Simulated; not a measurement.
Theory: DFT PBE, scalar-relativistic, plane waves, PAW. Settings: cutoff 420 eV, Γ-centred meshes spaced at most about 0.3 Å⁻¹, and about 0.25 Å⁻¹ or finer for metals (2π included), Gaussian smearing. No spin polarisation.

Temperature and zero-point effects are left out.

Compare these two cells of TiAl2N3, each relaxed at this level.

A.

```yaml
crystal:
  lattice:
    - [3.16415, 0.00000, 0.00000]
    - [-1.58208, 2.74024, 0.00000]
    - [0.00000, 0.00000, 15.56561]
  atoms:
    - { symbol: Ti, position: [0.66667, 0.33333, 0.83381] }
    - { symbol: Ti, position: [0.33333, 0.66667, 0.33381] }
    - { symbol: Al, position: [0.66667, 0.33333, 0.16299] }
    - { symbol: Al, position: [0.66667, 0.33333, 0.50291] }
    - { symbol: Al, position: [0.33333, 0.66667, 0.66299] }
    - { symbol: Al, position: [0.33333, 0.66667, 0.00291] }
    - { symbol: N, position: [0.66667, 0.33333, 0.28659] }
    - { symbol: N, position: [0.66667, 0.33333, 0.62701] }
    - { symbol: N, position: [0.66667, 0.33333, 0.96669] }
    - { symbol: N, position: [0.33333, 0.66667, 0.12701] }
    - { symbol: N, position: [0.33333, 0.66667, 0.46669] }
    - { symbol: N, position: [0.33333, 0.66667, 0.78659] }
```

B.

```yaml
crystal:
  lattice:
    - [3.15048, 0.00000, 0.00000]
    - [-1.57524, 2.72840, 0.00000]
    - [0.00000, 0.00000, 7.82711]
  atoms:
    - { symbol: Ti, position: [0.00000, 0.00000, 0.32992] }
    - { symbol: Al, position: [0.33333, 0.66667, 0.99695] }
    - { symbol: Al, position: [0.66667, 0.33333, 0.67441] }
    - { symbol: N, position: [0.00000, 0.00000, 0.07053] }
    - { symbol: N, position: [0.66667, 0.33333, 0.42728] }
    - { symbol: N, position: [0.33333, 0.66667, 0.75090] }
```

**Question.** Which form is favoured at zero pressure, and by what margin per atom?

**Answer.** B is lower, by 8 meV/atom. A has Ti and Al ordered on wurtzite sites, space group P6_3mc (No. 186), 11.2 Å³/atom and no gap on its mesh; B has Ti and Al ordered on zinc blende sites, space group P3m1 (No. 156), 11.2 Å³/atom and no gap. Counting N atoms around Al and Ti (those within 1.25 times the shortest such distance or 1.15 times the sum of covalent radii), A and B both have Ti 4, Al 4. Both come from invented guesses. Shaken at random and relaxed again, B came back. The lowest form computed isn't among them: it has Ti and Al ordered on rock salt sites, space group P-3m1 (No. 164), 8.9 Å³/atom and lies 21 meV/atom below the best shown.

For metals, differences of a few meV/atom aren't resolved. Cells without such a test can be saddle points. Some types were kept out of the candidates beforehand, so the set may lack a known form.
